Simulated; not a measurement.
Two free-standing sheets computed with an electronic-structure code: HgF₂ (1T monolayer, relaxed with r2SCAN, a = 3.642 Å); ZrS₂ (1T monolayer, relaxed with r2SCAN, a = 3.693 Å). These are one-electron levels of isolated sheets against the vacuum level; interface dipoles and quasiparticle corrections are left out. Computed values alone, no measurements; non-magnetic cells, some hypothetical.

```
    level  HgF2 valence top (eV)  HgF2 conduction bottom (eV)  ZrS2 valence top (eV)  ZrS2 conduction bottom (eV)
      PBE                  -7.94                        -6.10                  -6.49                        -5.23
   r2SCAN                  -8.34                        -6.01                  -6.82                        -5.23
    HSE06                  -9.28                        -5.66                  -7.13                        -5.06
HSE06+SOC                  -9.02                        -5.66                  -7.08                        -5.06
     PBE0                  -9.68                        -5.30                  -7.48                        -4.72
```

(1) Work out the band offsets of the pair with HSE06+SOC.

(2) Which type of alignment is that, and where do carriers collect?

(3) What is the lattice mismatch?

(4) Do the edges of ZrS₂ straddle the water redox levels at pH 0, −4.44 and −5.67 eV?

Results:

(1) Valence offset: -7.08 − (-9.02) = 1.94 eV, with ZrS₂ on top. Conduction offset: |-5.66 − (-5.06)| = 0.60 eV, with HgF₂ lower.

(2) Type II: holes collect in ZrS₂ and electrons in HgF₂, across an interlayer gap of -5.66 − (-7.08) = 1.42 eV. All levels in the table give this type.

(3) (3.693 − 3.642)/3.642 = +1.4 %, small enough for a commensurate stack with little strain.

(4) The conduction bottom, -5.06 eV, lies 0.62 eV below H⁺/H₂, and the valence top, -7.08 eV, 1.41 eV below O₂/H₂O: no.

Only the levels marked +SOC include spin-orbit coupling.

The meshes of the hybrids are coarse, so their gaps aren't converged to the digits shown.

For some runs the program warns that the potential is rough where the density is thin, which bears on empty states near the vacuum.

Timing: 14 timed runs behind this (inputs of 3 atoms) took 4.4 to 54 s of wall time each (median 20 s), on 2 threads of AMD EPYC 7R13 (Zen 3), plus one NVIDIA H100 GPU for 10 of the runs. Of these: PBE band structure (2 runs), 4.4 to 5.2 s each on 2 threads; r2SCAN relaxation (2 runs), 8 to 14 s each on one NVIDIA H100 GPU, with 2 threads; PBE relaxation (2 runs), 6.7 to 28 s each on one NVIDIA H100 GPU, with 2 threads; HSE06 single point (2 runs), 27 to 34 s each on one NVIDIA H100 GPU, with 2 threads. Each time covers all that its run computed. The hosts were shared, so the times are rough. The program was a development build.
